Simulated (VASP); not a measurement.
The system is YSi2.

```xyz
3
Lattice="4.0500 0.0000 0.0000 -2.0250 3.5074 0.0000 0.0000 0.0000 3.9500" Properties=species:S:1:pos:R:3 pbc="T T T"
Y     0.0000    0.0000    0.0000
Si    0.0000    2.3383    1.9750
Si    2.0250    1.1691    1.9750
```

The cell was built by a generator and needn't be a form met in nature.

- Program: VASP 6.6.1
- Task: relaxation of cell and atoms
- Functional: r2SCAN
- Potentials or basis: VASP PAW PBE potentials, release 64 (Y_sv, Si)
- Cutoff: 600 eV
- k mesh: 12 × 12 × 10
- Occupations: methfessel-paxton, width 0.1 eV
- Spin: no spin polarisation

At the start: pressure 2.0 GPa; volume 18.70 Å³/atom.

Task: Where does the relaxation end?

Result: Over 5 steps the energy falls by 2.7 meV/atom and the volume is 19.12 Å³/atom (+2.2 %); space group P6/mmm (No. 191, to 0.05 Å).

The path:
| step | energy change (eV) | largest force (eV/Å) | pressure (GPa) | volume (Å³) |
| --- | --- | --- | --- | --- |
| 1 | 0.0000 | 0.0000 | 2.01 | 56.11 |
| 2 | -0.0052 | 0.0000 | -1.12 | 58.03 |
| 3 | -0.0076 | 0.0000 | -0.04 | 57.33 |
| 4 | -0.0080 | 0.0000 | -0.02 | 57.34 |
| 5 | -0.0081 | 0.0000 | 0.00 | 57.35 |

Final structure:
```yaml
crystal:
  lattice:
    - [4.06851, 0.00000, 0.00000]
    - [-2.03425, 3.52343, 0.00000]
    - [0.00000, 0.00000, 4.00089]
  atoms:
    - { symbol: Y, position: [0.00000, 0.00000, 0.00000] }
    - { symbol: Si, position: [0.33333, 0.66667, 0.50000] }
    - { symbol: Si, position: [0.66667, 0.33333, 0.50000] }
```

Caveat: the PAW data sets were made with another functional, which shifts forces and pressure a little.

Timing: the r2SCAN cell relaxation behind this (3 atoms in its input) needed 6.1 min (wall time) on one MPI rank of Intel Xeon 6975P-C (Granite Rapids). Command: `mpirun -np 1 vasp_std > vasp.out`. The host was shared with other jobs.
